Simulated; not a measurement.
# Li₂ZnGeO₄: reading a single point

```
Ge Zn Li O
1.0
     6.73953    0.00000    0.00000
     0.00000    5.25887    0.00000
     0.00579    0.00000    5.01957
Ge Zn Li O
2 2 4 8
Direct
  0.24710 0.68457 0.00450
  0.74710 0.31543 0.50450
  0.00000 0.18611 0.00000
  0.50000 0.81389 0.50000
  0.25040 0.32020 0.48910
  0.75040 0.67980 0.98910
  0.99530 0.81970 0.49150
  0.49530 0.18030 0.99150
  0.22200 0.38410 0.92350
  0.72200 0.61590 0.42350
  0.27410 0.70670 0.33000
  0.77410 0.29330 0.83000
  0.04730 0.84650 0.92050
  0.54730 0.15350 0.42050
  0.45150 0.79330 0.86290
  0.95150 0.20670 0.36290
```

Single point with r2SCAN, no spin polarisation. Cutoff 500 eV, PAW datasets, 4×5×5 Γ-centred k mesh, fermi-dirac filling (width 0.1 eV).

Electronic structure: The gap on the k mesh is 4.12 eV; the mesh may miss the band edges, so the true gap of this level can be smaller.
Formation energy: -1.82 eV an atom against the elements' usual phases (free molecules for gases, crystals otherwise, with no correction for O₂ or N₂), so it is bound against them; other compounds may still compete. Relaxing would lower it.
Band edges: Within 0.7 eV of the edges, the states project mainly on O p (72 %) and Zn d (24 %) below the gap and on Li s (49 %) and O s (28 %) above it.
Stress: The pressure is 20.6 GPa (compression positive), so with the atoms held at these fractions the cell would first expand; the forces are large, so a full relaxation may end otherwise. The principal stresses 18.6, 21.0, 22.3 GPa differ, so its shape would change too.
Contacts: Ge–O at 1.64 Å: least valence density 1.37 e/Å³ and ELF 0.49 there. Zn–O at 1.83 Å: least valence density 0.78 e/Å³ and ELF 0.21 there. Li–O at 2.13 Å: least valence density 0.12 e/Å³ and ELF 0.02 there, a closed-shell (ionic or weak) contact. These are pseudo-fields; inside the PAW spheres they differ from the all-electron ones.

Origin: a known structure type with other elements, at an estimated volume, so it need not be a known compound. Caveats: an odd or shifted mesh can miss the band edges, so this level's true gap may be smaller; atoms or cell far from equilibrium.

Cost: the run behind this (16 atoms in its input) needed 3.2 min on one thread (processor not recorded). The program was a development build.
